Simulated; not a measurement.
## Be started on an Al site in zincblende AlN, 64 atoms, charge −1

All numbers come from an electronic-structure code (PAW, plane waves, no spin–orbit coupling) at the single k point (¼, ¼, ¼) without its symmetry partners. The atoms were relaxed with PBEsol in a fixed cell; other functionals are single points on those atoms unless said otherwise. The valence top and gap of the host come from its small cell on a dense mesh, with the band extrema sought between the mesh points, lined up by the mean potential, PBEsol gap 3.19 eV, HSE06 (atoms relaxed with HSE06) gap 4.55 eV. The charge correction uses an assumed dielectric constant of 8.5.

Cell: a = 8.755 Å, b = 8.755 Å, c = 8.755 Å, α = 90.00°, β = 90.00°, γ = 90.00°.

Nearest atoms after relaxation, from the placed atom (for vacancies from the middle of the vacant sites): N at 1.83 Å, N at 1.83 Å, N at 1.83 Å, N at 1.84 Å, Al at 3.05 Å, Al at 3.05 Å, Al at 3.05 Å, Al at 3.05 Å.

Chemical potentials μ are those of reference phases of the elements at zero temperature by the same functional (the usual solids, diamond for C, grey Sn, and the molecules H2, N2, O2, F2, Cl2, Br2 and S8).

```
                      functional  E(defect) − E(host) − Σ nμ + q·E_VBM (eV)  monopole (eV)  alignment (eV)  formation energy at E_F = VBM (eV)  moment (μB)              wall time, shared host
                          PBEsol                                       3.34           0.27            0.06                                3.67  0 (no spin)  3.1 s on NVIDIA GB200 (relaxation)
HSE06 (atoms relaxed with HSE06)                                       4.35           0.27            0.06                                4.68  0 (no spin)   11 s on NVIDIA GB200 (relaxation)
```

Question: How does the monopole term follow by hand for this cubic cell?

Answer: q²·α·e²/(4πε₀)/(2εL) with the Madelung constant α = 2.837 and e²/4πε₀ = 14.40 eV·Å: 1 × 2.837 × 14.40 / (2 × 8.5 × 8.755) = 0.27 eV.

HSE06 (atoms relaxed with HSE06) one-electron levels near the gap (the ten most localised at most), from the host's valence top, not corrected for the charge's images:

```tsv
level (eV)	spin	filling	atoms sharing it	element of the atom with most weight
-0.29	both	2.00	35.5	spread
-0.25	both	2.00	9.6	N
-0.22	both	2.00	30.7	spread
-0.22	both	2.00	30.7	spread
0.04	both	2.00	15.2	N
0.04	both	2.00	15.2	N
```

All elements are taken at their own reference at once; growth conditions shift these energies, within the limits that competing phases set.

One k point and a cell of this size can leave errors of several tenths of an eV in such numbers.
